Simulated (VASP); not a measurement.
# KCl: single point with PBE

**Measured values to compare with.**

From a printed reference work, monograph, for a bulk crystal of KCl: band gap 8.68 eV.

The system is KCl.

```
K Cl
1.0
     0.00000    3.18978    3.18978
     3.18978    0.00000    3.18978
     3.18978    3.18978    0.00000
K Cl
1 1
Direct
  0.00000 0.00000 0.00000
  0.50000 0.50000 0.50000
```

| Item | Value |
| --- | --- |
| Program | VASP 6.6.1 |
| Task | single point |
| Functional | PBE |
| Potentials or basis | VASP PAW PBE potentials, release 64 (K_sv, Cl) |
| Cutoff | 500 eV |
| k mesh | 6 × 6 × 6 |
| Occupations | gaussian, width 0.02 eV |
| Spin | no spin polarisation |

```
Pressure               : 0.0 GPa
Band gap on the k mesh : 5.05 eV
```

Levels at points of the mesh, in eV from the valence-band top:
```tsv
k point	band 6	band 7	band 8	band 9	band 10	band 11
(0.00, 0.00, 0.00)	0.00	0.00	0.00	5.05	8.35	8.35
(0.50, 0.00, 0.00)	-0.98	-0.29	-0.29	7.47	8.44	10.39
(0.50, 0.50, 0.00)	-0.63	-0.21	-0.21	6.56	8.16	9.83
```

Run time: 22 s on 1 thread of Intel Xeon 8481C, with other jobs on the host, peak memory 0.2 GiB.

Measured gap of KCl: 8.68 eV (a printed reference work, monograph). This calculation gives 5.05 eV (-3.63 eV). The value is that of PBE, without temperature or zero-point motion. Semilocal functionals fall short of measured gaps as a rule.
